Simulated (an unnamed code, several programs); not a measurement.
AgCl in the h-MgO-type structure, relaxed with r2SCAN in the unnamed code (plane waves, PAW): the symmetry is P6_3/mmc (No. 194, hexagonal); a = 4.518 Å, c = 5.723 Å in the conventional setting, 25.30 Å³ an atom. Ag is surrounded by 5 Cl at 2.61–2.86 Å; Cl is surrounded by 5 Ag at 2.61–2.86 Å. The cell was then scaled with its shape and fractional coordinates held, which makes it stiffer than a relaxed compression. No spin polarisation and no zero-point or thermal motion; the cell was built from a prototype and may be hypothetical.

```tsv
V (Å³/atom)	E (meV/atom)
23.779	12.86
24.538	3.06
25.297	0.00
26.815	9.82
```

(1) Pass a cubic E = c₀ + c₁u + c₂u² + c₃u³, with u = V − 25.107 Å³, through these points.

(2) Where is the minimum, and what bulk modulus follows?

(3) Predict the energy and the pressure at the withheld volume, 26.056 Å³.

Results:

(1) c₀ = 0.19, c₁ = -1.976, c₂ = 5.154, c₃ = -0.4079 (meV and Å³).

(2) dE/du = 0 at u = +0.196, so V₀ = 25.30 Å³. B = V₀ d²E/dV² = 25.30 × (2c₂ + 6c₃u) = 25.30 × 9.827 = 249 meV/Å³, and 1 meV/Å³ is 0.16022 GPa: 40 GPa. A third-order Birch-Murnaghan fit to all five points gives 25.31 Å³ and 39 GPa.

(3) With u = +0.949: E ≈ 2.61 meV and P = −dE/dV ≈ -1.07 GPa. The run gives 2.57 meV and, from its stress, -1.07 GPa.

Time and hardware: 5 of the runs behind this (r2SCAN single point; inputs of 4 atoms) took 4 to 4.2 s of wall time each (median 4.1 s), on 2 threads of Arm Neoverse V2. Launch command: `dft run input.yaml --threads 2 --pin off --max-ram 2764MiB --backend cpu --events-out ev --progress --plain --runs-dir out`. The hosts were shared, and the unnamed code was a development build.
